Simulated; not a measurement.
# Si/GaP/Ca: a contact from a semiconductor to a metal

Aim: where the metal's Fermi level sits in the semiconductor's gap in Si/GaP/Ca, and what the stack passes. The semiconductor is Si diamond(111), undoped, with its far face capped by hydrogen, and the metal is Ca fcc(111), with GaP zinc blende(111) between them (whole bilayers). After relaxation the nearest pair at the metal is Ca–Ga at 3.10 Å, along the normal. The common net has a side of 3.896 Å, which strains the semiconductor by +0.7 %, the layer between by +0.0 % and the metal by -0.2 %, against typed lattice constants near PBE's. The first steps treat the bulk crystals alone.

Main program and level: unnamed code; PBE DFT, plane waves, PAW files, in the first sound run; inputs show where later runs differ.

## Step 1: Set-up

It takes space group R-3m (No. 166, trigonal). The conventional cell has a = 3.896 Å, b = 3.896 Å, c = 9.426 Å, α = 90.00°, β = 90.00°, γ = 120.00°. Nearest to Si lie 4 Si at 2.36 to 2.38 Å.

## Step 2: Layer spacing of the electrode, 6 atoms, electrode Si diamond(111)

The electrode is held to the junction's net and relaxed along the normal; its spacing is used for the ideal lead layers.

input.yaml

```yaml
crystal:
  lattice:
    - [3.896, 0.0, 0.0]
    - [-1.948, 3.3740349731, 0.0]
    - [0.0, 0.0, 9.4260920331]
  atoms:
    - { symbol: Si, position: [0.0, 0.0, 0.0] }
    - { symbol: Si, position: [0.0, 0.0, 0.25] }
    - { symbol: Si, position: [0.3333333333, 0.6666666667, 0.3333333333] }
    - { symbol: Si, position: [0.3333333333, 0.6666666667, 0.5833333333] }
    - { symbol: Si, position: [0.6666666667, 0.3333333333, 0.6666666667] }
    - { symbol: Si, position: [0.6666666667, 0.3333333333, 0.9166666667] }
kpoints:
  mp_grid: { grid: [12, 12, 3] }
scf:
  occupations: { method: fermi_dirac, width: 0.1 }
  max_iter: 150
hamiltonian:
  xc: pbe
relax:
  f_tol: 0.01
  max_steps: 40
  cell: { fix: [a, b, angles] }
```

Started as:

```
> dft run input.yaml --threads 4 --pin off --max-ram 16384MiB --backend cpu --events-out ev --progress --plain --runs-dir out
```

Numbers of over 12 decimals in the logs are rounded to 6 here.

Output:

```text
Engine: dft, aarch64-unknown-linux-gnu
Pseudopotentials: kind: paw
Pseudopotential: Si, paw, valence charge 4, recommended cutoff 420 eV (normal), Si.paw
Functional definition: PBE
  parameter kappa = 0.804
  parameter beta = 0.066725
  exchange = pbe_x(kappa = kappa, mu = beta*pi^2/3)
  correlation = pbe_c(beta = beta)
Crystal: 6 atoms, lattice volume = 123.908 Å³
Basis set: ecut = 420 eV, 2455 PW (Γ), exchange–correlation on 54×54×128 points (8 copies of the dense FFT grid, shifted against one another)
Bands: 18, of which v1, the nominal top of the filled ones, is band 12 counted from 1 (11 counted from 0)
Symmetry: 36 space group operations
Space group: R-3m (ITA 166), of the structure as read, at distance tolerance 5.0e-5 Å
k-points: 50 of 432
Non-local potential: Si, projectors of the file, l = 0: 2, l = 1: 2, l = 2: 2
PAW form: soft (Blöchl's): semilocal exchange-correlation on the pseudo side does not see the compensation charge
PAW one-centre angular grid: Si, 110 points (default); XC on 64 Gauss nodes
Initial density: superposition of atomic densities (neutral atoms: chi_scale 0, normalization atom), corrected by the library's trained network
Initial wavefunctions: pseudopotential atomic-orbital guess
Functional: x = pbe(κ = 0.804, μ = 0.219515), c = pbe(β = 0.066725)
SCF iter   1: F=—  HF=-3814.849656 eV  |F-HF|=—  |Δ(HF+E_count)|=         —  Δρ=1.36e-3  dr2=1.64e-3  ethr=1.77e-3  ⟨swp⟩=6.7  Hψ=5617  notcnv=0
preconditioner: auto → Resta (q_TF=auto, 2.075 Å⁻¹)  ε∞=5.4  [insulator: Δε(μ)=0.706 eV  Ē_g=7.796 eV  σ=0.100 eV  W_gap=0.94  n_scr=24 (ndim 8)  ℏωp=16.3 eV  f_vac=0.000  D(μ)=0.04/eV (n_scr^D=0)  ε∞_Penn≈5.4]
SCF iter   2: F=—  HF=-3814.850536 eV  |F-HF|=—  |Δ(HF+E_count)|=   8.81e-4  Δρ=7.35e-4  dr2=5.09e-4  ethr=6.84e-6  ⟨swp⟩=2.2  Hψ=1792  notcnv=0
SCF iter   3: F=—  HF=-3814.850681 eV  |F-HF|=—  |Δ(HF+E_count)|=   1.45e-4  Δρ=8.42e-5  dr2=1.30e-5  ethr=2.12e-6  ⟨swp⟩=2.0  Hψ=1499  notcnv=0
SCF iter   4: F=—  HF=-3814.850698 eV  |F-HF|=—  |Δ(HF+E_count)|=   1.65e-5  Δρ=2.31e-5  dr2=8.79e-7  ethr=5.42e-8  ⟨swp⟩=2.0  Hψ=1499  notcnv=0
iter 5 did not close the SCF: its close was put off for the readings that it lacked (scf_convergence_deferred on its scf_iter line)
SCF iter   5: F=-3814.850699 eV  HF=-3814.850699 eV  |F-HF|=2.89e-8  |Δ(HF+E_count)|=   1.22e-6  Δρ=5.58e-6  dr2=2.17e-8  ethr=3.66e-9  ⟨swp⟩=2.0  Hψ=1500  notcnv=0
SCF iter   6: F=-3814.850699 eV  HF=-3814.850699 eV  |F-HF|=1.13e-10  |Δ(HF+E_count)|=   3.43e-8  Δρ=1.73e-6  dr2=2.54e-9  ethr=9.04e-11  ⟨swp⟩=2.2  Hψ=3005  notcnv=0
SCF 1 converged in 6 iterations: F = -3814.850699 eV  dr2 = 2.54e-9
  greatest PAW one-centre occupation: 0.632 electrons in one spin orbital (limit 2), on the Si atom at site 5 (counted from 0), in its partial waves of l = 0
relax step   1: F+E_penalty+E_count = -3814.85069881 eV  Δ(F+E_penalty+E_count) = +0.000e0 eV  max|allowed force component| = 1.299e-1 eV/Å  Δτ_max = 0.0000 Å  P = -0.792 GPa  Ω = 123.908 Å³  fix = [a, b, alpha, beta, gamma]  reactions: a -1.592, b -1.592 GPa  (6 SCF iters, dr2 threshold 1.00e-7 eV, accepted)
Crystal: 6 atoms, lattice volume = 124.025 Å³
Basis set: ecut = 420 eV, 2467 PW (Γ), exchange–correlation on 54×54×128 points (8 copies of the dense FFT grid, shifted against one another)
Initial density: handed on by an earlier stage of this run
Initial wavefunctions: those handed on with the density
iter 1 solved again at ethr=2.38e-7 eV; its pass at ethr=3.10e-3 eV (dr2=5.71e-5 eV) is discarded
SCF iter   1: F=—  HF=-3814.852713 eV  |F-HF|=—  |Δ(HF+E_count)|=         —  Δρ=2.92e-4  dr2=8.27e-5  ethr=2.38e-7  ⟨swp⟩=2.8  Hψ=5861  notcnv=0
preconditioner: auto → Resta (q_TF=auto, 2.075 Å⁻¹)  ε∞=5.4  [insulator: Δε(μ)=0.665 eV  Ē_g=7.794 eV  σ=0.100 eV  W_gap=0.92  n_scr=24 (ndim 8)  ℏωp=16.3 eV  f_vac=0.000  D(μ)=0.04/eV (n_scr^D=0)  ε∞_Penn≈5.4]
SCF iter   2: F=—  HF=-3814.852709 eV  |F-HF|=—  |Δ(HF+E_count)|=   4.03e-6  Δρ=1.61e-4  dr2=2.43e-5  ethr=2.38e-7  ⟨swp⟩=1.2  Hψ=1006  notcnv=0
SCF iter   3: F=-3814.852706 eV  HF=-3814.852706 eV  |F-HF|=9.38e-8  |Δ(HF+E_count)|=   3.46e-6  Δρ=1.16e-5  dr2=1.95e-7  ethr=2.50e-9  ⟨swp⟩=3.1  Hψ=3766  notcnv=0
SCF 2 converged in 3 iterations: F = -3814.852706 eV  dr2 = 1.95e-7
relax step   2: F+E_penalty+E_count = -3814.85270590 eV  Δ(F+E_penalty+E_count) = -2.007e-3 eV  max|allowed force component| = 3.167e-2 eV/Å  Δτ_max = 0.0033 Å  P = -0.887 GPa  Ω = 124.025 Å³  energy of the carried Pulay correction = -1.540e-5 eV  fix = [a, b, alpha, beta, gamma]  reactions: a -1.484, b -1.484 GPa  (3 SCF iters, dr2 threshold 6.00e-7 eV, accepted)
Crystal: 6 atoms, lattice volume = 124.188 Å³
Basis set: ecut = 420 eV, 2491 PW (Γ), exchange–correlation on 54×54×128 points (8 copies of the dense FFT grid, shifted against one another)
iter 1 solved again at ethr=1.07e-7 eV; its pass at ethr=3.10e-3 eV (dr2=2.57e-5 eV) is discarded
SCF iter   1: F=—  HF=-3814.852888 eV  |F-HF|=—  |Δ(HF+E_count)|=         —  Δρ=1.58e-4  dr2=3.77e-5  ethr=1.07e-7  ⟨swp⟩=2.6  Hψ=5821  notcnv=0
preconditioner: auto → Resta (q_TF=auto, 2.074 Å⁻¹)  ε∞=5.4  [insulator: Δε(μ)=0.666 eV  Ē_g=7.789 eV  σ=0.100 eV  W_gap=0.92  n_scr=24 (ndim 8)  ℏωp=16.3 eV  f_vac=0.000  D(μ)=0.04/eV (n_scr^D=0)  ε∞_Penn≈5.4]
SCF iter   2: F=—  HF=-3814.852888 eV  |F-HF|=—  |Δ(HF+E_count)|=   1.70e-7  Δρ=8.48e-5  dr2=1.10e-5  ethr=1.07e-7  ⟨swp⟩=2.0  Hψ=1432  notcnv=0
SCF iter   3: F=-3814.852886 eV  HF=-3814.852886 eV  |F-HF|=1.02e-7  |Δ(HF+E_count)|=   2.80e-6  Δρ=8.10e-6  dr2=1.31e-7  ethr=9.79e-10  ⟨swp⟩=3.6  Hψ=3867  notcnv=0
SCF 3 converged in 3 iterations: F = -3814.852886 eV  dr2 = 1.31e-7
relax step   3: F+E_penalty+E_count = -3814.85288573 eV  Δ(F+E_penalty+E_count) = -1.798e-4 eV  max|allowed force component| = 2.127e-3 eV/Å  Δτ_max = 0.0006 Å  P = -1.002 GPa  Ω = 124.188 Å³  energy of the carried Pulay correction = -3.676e-5 eV  fix = [a, b, alpha, beta, gamma]  reactions: a -1.488, b -1.488 GPa  (3 SCF iters, dr2 threshold 2.35e-7 eV, accepted)
Initial wavefunctions: pseudopotential atomic-orbital guess (no wavefunctions were taken with the density)
iter 1 solved again at ethr=5.78e-8 eV; its pass at ethr=3.10e-3 eV (dr2=1.39e-5 eV) is discarded
SCF iter   1: F=—  HF=-3814.852915 eV  |F-HF|=—  |Δ(HF+E_count)|=         —  Δρ=8.67e-6  dr2=1.39e-7  ethr=5.78e-8  ⟨swp⟩=3.1  Hψ=8279  notcnv=0
preconditioner: auto → Resta (q_TF=auto, 2.074 Å⁻¹)  ε∞=5.4  [insulator: Δε(μ)=0.670 eV  Ē_g=7.789 eV  σ=0.100 eV  W_gap=0.92  n_scr=24 (ndim 8)  ℏωp=16.3 eV  f_vac=0.000  D(μ)=0.04/eV (n_scr^D=0)  ε∞_Penn≈5.4]
SCF iter   2: F=—  HF=-3814.852925 eV  |F-HF|=—  |Δ(HF+E_count)|=   1.06e-5  Δρ=5.60e-6  dr2=5.87e-8  ethr=5.79e-10  ⟨swp⟩=2.2  Hψ=1448  notcnv=0
SCF iter   3: F=—  HF=-3814.852925 eV  |F-HF|=—  |Δ(HF+E_count)|=   8.46e-8  Δρ=9.33e-7  dr2=1.29e-9  ethr=2.44e-10  ⟨swp⟩=2.0  Hψ=1476  notcnv=0
SCF iter   4: F=-3814.852925 eV  HF=-3814.852925 eV  |F-HF|=1.69e-10  |Δ(HF+E_count)|=   2.29e-9  Δρ=2.79e-7  dr2=5.98e-11  ethr=1.00e-12  ⟨swp⟩=3.1  Hψ=3808  notcnv=0
SCF 4 converged in 4 iterations: F = -3814.852925 eV  dr2 = 5.98e-11
relax step   4: F+E_penalty+E_count = -3814.85292527 eV  Δ(F+E_penalty+E_count) = -3.954e-5 eV  max|allowed force component| = 2.139e-3 eV/Å  Δτ_max = 0.0000 Å  P = -1.001 GPa  Ω = 124.188 Å³  fix = [a, b, alpha, beta, gamma]  reactions: a -1.488, b -1.488 GPa  stress off target by 2.76e-2 GPa on what of the cell is left free  SCF on the basis re-selected at this cell (its energy is not comparable with the rows above)  (4 SCF iters)
basis re-selected at this cell: Δ(F+E_penalty+E_count) = -3.954e-5 eV, ΔP = +0.001 GPa vs the last step (what re-selecting the basis moved, of the pressure what is left beyond the Pulay correction that the steps carried, after the strain that the cell walked since its last selection, with what the two solves' SCF thresholds leave and, on support functions, any second-order correction that the steps lacked; it is no m [...]
SCF converged after 4 iterations
Free energy (F): -3814.852925 eV
Harris-Foulkes:  -3814.852925 eV  (|F-HF|=1.69e-10)
Internal energy: -3814.850726 eV  (E = F + TS)
E sigma→0 (E₀):  -3814.851826 eV
Entropy (-TS):   -0.002199 eV (-0.367 meV/atom)
Fermi energy:    6.214129 eV
--- Per-component energies (eV) ---
  E_band       = 21.983090
  E_kinetic    = 239.279657
  E_local      = -170.544305  (includes V_loc(G=0)·N_el)
  E_nonlocal   = 154.825801
  E_hartree    = 45.938698
  E_xc         = -329.864578
  E_vxc        = -278.799822  (∫ρ·V_xc dr)
  E_paw        = -3076.450626  (= ΣΔE_a)
  E_vpaw       = -14.655713  (= ΣTr[D̂ρ^β])
  E_aug_tail   = 0.000039  (compensation charges beyond the density's cutoff)
  E_ewald      = -678.035412
  E_smearing   = -0.002199  (= −TS)
  E_closure    = 0.000000  (closes the sum)
  Σ components = -3814.852925   (vs F -3814.852925, Δ=0.00e0)
--- Forces (eV/Å), atoms counted from 1 ---
  atom   1  Si     0.00000000    -0.00000000    -0.00213870
  atom   2  Si     0.00000000     0.00000000     0.00213870
  atom   3  Si     0.00000000    -0.00000000    -0.00213870
  atom   4  Si     0.00000000     0.00000000     0.00213870
  atom   5  Si     0.00000000    -0.00000000    -0.00213870
  atom   6  Si     0.00000000     0.00000000     0.00213870
  max |Σ_I F_I| component: 8.64e-17 eV/Å
--- Stress (GPa, compression-positive) ---
       -1.487633      -0.000000       0.000000
       -0.000000      -1.487633      -0.000000
        0.000000      -0.000000      -0.027555
  P = ⅓ Tr σ = -1.0009 GPa (-10.009 kbar)
--- Relaxed structure (3 steps of the walk, 3 accepted, 1 SCFs on fresh bases) ---
  F+E_penalty+E_count = -3814.85292527 eV   max|allowed force component| = 2.139e-3 eV/Å   (the final SCF, on the basis selected at the relaxed cell)
  cell:  # Å, volume = 124.1877 Å³
    - [3.896000, 0, 0]
    - [-1.948000, 3.374035, 0]
    - [0, 0, 9.447354]
  atoms:
    - { symbol: Si, position: [0, 0, -0.000417663] }
    - { symbol: Si, position: [0, 0, 0.250418] }
    - { symbol: Si, position: [0.333333, 0.666667, 0.332916] }
    - { symbol: Si, position: [0.333333, 0.666667, 0.583751] }
    - { symbol: Si, position: [0.666667, 0.333333, 0.666249] }
    - { symbol: Si, position: [0.666667, 0.333333, 0.917084] }
```

It took 9.1 s on 4 threads of Arm Neoverse N1, shared host; peak memory 0.45 GiB.

The steps of the relaxation:

| step | energy less that of the first step (eV) | largest force component (eV/Å) | pressure (GPa) | volume (Å³) |
| --- | --- | --- | --- | --- |
| 1 | 0.0000 | 0.1299 | -0.79 | 123.91 |
| 2 | -0.0020 | 0.0317 | -0.89 | 124.03 |
| 3 | -0.0022 | 0.0021 | -1.00 | 124.19 |
| 4* | -0.0022 | 0.0021 | -1.00 | 124.19 |

Relaxation steps marked * repeat the geometry before them on a plane-wave basis chosen anew for their cell, so energy and pressure can jump there.

The run keeps the 36 symmetry operations that it works with, so distortions that break them were not tested.

| conventional cell, symmetrised | before | after | change |
| --- | --- | --- | --- |
| a (Å) | 3.896 | 3.896 | -0.0 % |
| b (Å) | 3.896 | 3.896 | -0.0 % |
| c (Å) | 9.426 | 9.447 | +0.2 % |
| volume (Å³/atom) | 20.65 | 20.70 | +0.2 % |

Final coordinates:

```xyz
6
Lattice="3.8960 0.0000 0.0000 -1.9480 3.3740 0.0000 0.0000 0.0000 9.4474" Properties=species:S:1:pos:R:3 pbc="T T T"
Si    0.0000    0.0000   -0.0039
Si    0.0000    0.0000    2.3658
Si    0.0000    2.2494    3.1452
Si    0.0000    2.2494    5.5149
Si    1.9480    1.1247    6.2943
Si    1.9480    1.1247    8.6640
```

Numbers from this step:

| Quantity | Value |
| --- | --- |
| free energy | -3814.8529 eV |
| Fermi energy | 6.214 eV |
| pressure | -1.001 GPa |

The relaxation ends with a largest force component of 0.0021 eV/Å.

## Step 3: Layer spacing of the electrode, 3 atoms, electrode Ca fcc(111)

System of this step: Ca. The structure is trigonal, space group R-3m (No. 166). The conventional cell has a = 3.896 Å, b = 3.896 Å, c = 9.573 Å, α = 90.00°, β = 90.00°, γ = 120.00°. Nearest to Ca lie 12 Ca at 3.90 Å.

The electrode is held to the junction's net and relaxed along the normal; its spacing is used for the ideal lead layers.

input.yaml, the sections that differ from step 2:

```yaml
crystal:
  lattice:
    - [3.896, 0.0, 0.0]
    - [-1.948, 3.3740349731, 0.0]
    - [0.0, 0.0, 9.5733163517]
  atoms:
    - { symbol: Ca, position: [0.0, 0.0, 0.0] }
    - { symbol: Ca, position: [0.3333333333, 0.6666666667, 0.3333333333] }
    - { symbol: Ca, position: [0.6666666667, 0.3333333333, 0.6666666667] }
# kpoints, scf, hamiltonian, relax: as in step 2
```

Output:

```text
[...]
Crystal: 3 atoms, lattice volume = 125.844 Å³
Basis set: ecut = 420 eV, 2515 PW (Γ), exchange–correlation on 54×54×128 points (8 copies of the dense FFT grid, shifted against one another)
Bands: 19, of which v1, the nominal top of the filled ones, is band 15 counted from 1 (14 counted from 0)
Symmetry: 36 space group operations
[...]
k-points: 50 of 432
[...]
SCF iter   1: F=—  HF=-5450.643469 eV  |F-HF|=—  |Δ(HF+E_count)|=         —  Δρ=7.23e-4  dr2=5.94e-4  ethr=1.77e-3  ⟨swp⟩=8.4  Hψ=11244  notcnv=0
automatic band count: the SCF goes on with 23 bands, as 19 were too few: the levels above may hold too much charge
[...]
SCF iter   2: F=—  HF=-5450.644753 eV  |F-HF|=—  |Δ(HF+E_count)|=   1.28e-3  Δρ=3.97e-4  dr2=1.62e-4  ethr=1.98e-6  ⟨swp⟩=2.6  Hψ=2388  notcnv=0
[...]
SCF iter   6: F=-5450.644960 eV  HF=-5450.644960 eV  |F-HF|=4.13e-9  |Δ(HF+E_count)|=   2.79e-9  Δρ=3.02e-6  dr2=2.25e-8  ethr=3.33e-10  ⟨swp⟩=4.0  Hψ=3041  notcnv=0
SCF 1 converged in 6 iterations: F = -5450.644960 eV  dr2 = 2.25e-8
[...]
relax step   1: F+E_penalty+E_count = -5450.64495972 eV  Δ(F+E_penalty+E_count) = +0.000e0 eV  max|allowed force component| = 5.299e-26 eV/Å  Δτ_max = 0.0000 Å  P = +0.096 GPa  Ω = 125.844 Å³  fix = [a, b, alpha, beta, gamma]  reactions: a +0.188, b +0.188 GPa  (6 SCF iters, dr2 threshold 1.00e-7 eV, accepted)
Crystal: 3 atoms, lattice volume = 125.710 Å³
Bands: 23, of which v1, the nominal top of the filled ones, is band 15 counted from 1 (14 counted from 0)
[...]
SCF iter   3: F=-5450.645021 eV  HF=-5450.645021 eV  |F-HF|=6.07e-10  |Δ(HF+E_count)|=   8.47e-8  Δρ=2.24e-6  dr2=1.02e-8  ethr=6.37e-11  ⟨swp⟩=2.6  Hψ=4035  notcnv=0
SCF 2 converged in 3 iterations: F = -5450.645021 eV  dr2 = 1.02e-8
relax step   2: F+E_penalty+E_count = -5450.64502060 eV  Δ(F+E_penalty+E_count) = -6.087e-5 eV  max|allowed force component| = 1.065e-26 eV/Å  Δτ_max = 0.0000 Å  P = +0.115 GPa  Ω = 125.710 Å³  energy of the carried Pulay correction = +5.263e-6 eV  fix = [a, b, alpha, beta, gamma]  reactions: a +0.195, b +0.195 GPa  (3 SCF iters, dr2 threshold 1.91e-8 eV, accepted)
[...]
SCF iter   1: F=—  HF=-5450.645026 eV  |F-HF|=—  |Δ(HF+E_count)|=         —  Δρ=2.46e-6  dr2=1.06e-8  ethr=1.08e-7  ⟨swp⟩=3.3  Hψ=9292  notcnv=0
eigensolver tolerance schedule: the retry pair's looser diagonalisation over-reported the residual by 3058.62 of it (diagonalisation noise at 0.12 of the residual, at the tolerance the schedule requests for it); recorded, not acted on — ethr = c·dr2/N_el stays at c = 1.0e-1
SCF iter   2: F=—  HF=-5450.645017 eV  |F-HF|=—  |Δ(HF+E_count)|=   9.43e-6  Δρ=1.57e-6  dr2=5.33e-9  ethr=3.54e-11  ⟨swp⟩=2.4  Hψ=2068  notcnv=0
[...]
SCF iter   5: F=-5450.645017 eV  HF=-5450.645017 eV  |F-HF|=9.09e-13  |Δ(HF+E_count)|=  1.46e-11  Δρ=3.11e-8  dr2=1.28e-12  ethr=1.00e-12  ⟨swp⟩=5.2  Hψ=4434  notcnv=0
SCF 3 converged in 5 iterations: F = -5450.645017 eV  dr2 = 1.28e-12
relax step   3: F+E_penalty+E_count = -5450.64501654 eV  Δ(F+E_penalty+E_count) = +4.062e-6 eV  max|allowed force component| = 1.689e-26 eV/Å  Δτ_max = 0.0000 Å  P = +0.115 GPa  Ω = 125.710 Å³  fix = [a, b, alpha, beta, gamma]  reactions: a +0.195, b +0.195 GPa  stress off target by 4.62e-2 GPa on what of the cell is left free  SCF on the basis re-selected at this cell (its energy is not comparable with the rows above)  (5 SCF iters)
basis re-selected at this cell: Δ(F+E_penalty+E_count) = +4.062e-6 eV, ΔP = -0.000 GPa vs the last step (what re-selecting the basis moved, of the pressure what is left beyond the Pulay correction that the steps carried, after the strain that the cell walked since its last selection, with what the two solves' SCF thresholds leave and, on support functions, any second-order correction that the steps lacked; it is no m [...]
SCF converged after 5 iterations
Free energy (F): -5450.645017 eV
[...]
Internal energy: -5450.526267 eV  (E = F + TS)
E sigma→0 (E₀):  -5450.585642 eV
Entropy (-TS):   -0.118750 eV (-39.583 meV/atom)
Fermi energy:    4.999204 eV
[...]
--- Stress (GPa, compression-positive) ---
        0.194928      -0.000000       0.000000
       -0.000000       0.194928      -0.000000
        0.000000      -0.000000      -0.046172
  P = ⅓ Tr σ = 0.1146 GPa (1.146 kbar)
--- Relaxed structure (2 steps of the walk, 2 accepted, 1 SCFs on fresh bases) ---
[...]
cell:  # Å, volume = 125.7102 Å³
    - [3.896000, 0, 0]
    - [-1.948000, 3.374035, 0]
    - [0, 0, 9.563172]
  atoms:
    - { symbol: Ca, position: [0, 0, 0.0] }
    - { symbol: Ca, position: [0.333333, 0.666667, 0.333333] }
    - { symbol: Ca, position: [0.666667, 0.333333, 0.666667] }
```

It took 7.1 s on 4 threads; peak memory 0.46 GiB; 27 s of CPU time.

Step by step:

| step | energy less that of the first step (eV) | largest force component (eV/Å) | pressure (GPa) | volume (Å³) |
| --- | --- | --- | --- | --- |
| 1 | 0.0000 | 0.0000 | 0.10 | 125.84 |
| 2 | -0.0001 | 0.0000 | 0.11 | 125.71 |
| 3* | -0.0001 | 0.0000 | 0.11 | 125.71 |

Relaxation steps marked * repeat the geometry before them on a plane-wave basis chosen anew for their cell, so energy and pressure can jump there.

Forces are held to the 36 operations that the run works with; a distortion that breaks them can't arise in this run.

| cell as run | before | after | change |
| --- | --- | --- | --- |
| a (Å) | 3.896 | 3.896 | -0.0 % |
| b (Å) | 3.896 | 3.896 | -0.0 % |
| c (Å) | 9.573 | 9.563 | -0.1 % |
| volume (Å³/atom) | 41.95 | 41.90 | -0.1 % |

The relaxed structure:

```xyz
3
Lattice="3.8960 0.0000 0.0000 -1.9480 3.3740 0.0000 0.0000 0.0000 9.5632" Properties=species:S:1:pos:R:3 pbc="T T T"
Ca    0.0000    0.0000    0.0000
Ca    0.0000    2.2494    3.1877
Ca    1.9480    1.1247    6.3754
```

This step gave:

| Quantity | Value |
| --- | --- |
| free energy | -5450.6450 eV |
| Fermi energy | 4.999 eV |
| pressure | 0.1146 GPa |

(Part 1 of 5 ends here.)

[Logs are printed without paths, hosts, clocks, repeated set-up lines and the standing remarks that a program may print on its own settings, such as how far it seeks lower states.]

[Hosts, paths, dates, database ids (printed as entryN), source tags and the programs' standing remarks are cut or masked in the printed files.]
